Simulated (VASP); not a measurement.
Set up this calculation in VASP 6.6.1, as the native input.

* Task: single point
* Functional: LDA
* Potentials or basis: VASP PAW LDA potentials, release 64 (N, Ga_d, H)
* Cutoff: 520 eV
* k mesh: 6 × 4 × 1
* Occupations: gaussian, width 0.01 eV
* Spin: no spin polarisation
* Dipole correction: yes
* Further INCAR settings: LREAL = Auto; ALGO = Fast; EDIFF = 1e-06; NBANDS = 90

The structure of Ga2HN2 lies in POSCAR:

```
Ga2HN2
1.0
    3.1890000000      0.0000000000      0.0000000000
    0.0000000000      5.1850000000      0.0000000000
    0.0000000000      0.0000000000     25.2058500422
N Ga H
8 8 4
Direct
    1.0000000000      0.1319398379      0.3199546905
    0.5000000000      0.6230000000      0.3539093103
    0.5000000000      0.1247255679      0.4256901102
    0.0000000000      0.6245911133      0.4612134296
    1.0000000000      0.1244643203      0.5334792272
    0.5000000000      0.6246934073      0.5687594150
    0.5000000000      0.1245539743      0.6410965149
    0.0000000000      0.6308514438      0.6741319149
    1.0000000000      0.5119395386      0.3156906463
    0.5000000000      0.0000000000      0.3539093103
    0.5000000000      0.5006093466      0.4256103963
    0.0000000000     -0.0002262038      0.4613815862
    1.0000000000      0.4998014273      0.5331829197
    0.5000000000      0.0004381729      0.5692393788
    0.5000000000      0.4966014718      0.6402020584
    0.0000000000      0.0102122239      0.6790979267
    1.0000000000      0.0632646180      0.2815819217
    1.0000000000      0.6048229656      0.2567223263
    0.0000000000      0.1013088070      0.7381668232
    0.0000000000      0.5617743376      0.7124825792
```

The cell was built by a generator and needn't be a form met in nature.

One way to write it, as run:

INCAR

```
PREC = Accurate ; ENCUT = 520
EDIFF = 1E-6 ; ISMEAR = 0
SIGMA = 0.01 ; LREAL = Auto
LASPH = True ; NELM = 100
ALGO = Fast ; ISIF = 2
LWAVE = False ; LCHARG = False
LDIPOL = True ; IDIPOL = 3
DIPOL = 0.5 0.5 0.497 ; NBANDS = 90
```

KPOINTS

```
regular mesh
0
Gamma
  6 4 1
```

Potentials or basis: VASP PAW LDA potentials, release 64 (N, Ga_d, H).

Run with:

```sh
$ cat potpaw_LDA.64/N/POTCAR potpaw_LDA.64/Ga_d/POTCAR potpaw_LDA.64/H/POTCAR > POTCAR
$ mpirun -np 1 vasp_std > vasp.out
```

It gave:

```
Largest force          : 0.333 eV/Å
Band gap on the k mesh : 2.89 eV, direct
```

It took 15 min on 1 thread of Intel(R) Xeon(R) Platinum 8259CL CPU @ 2.50GHz (Skylake/Cascade Lake), on a shared host, peak memory 0.5 GiB.
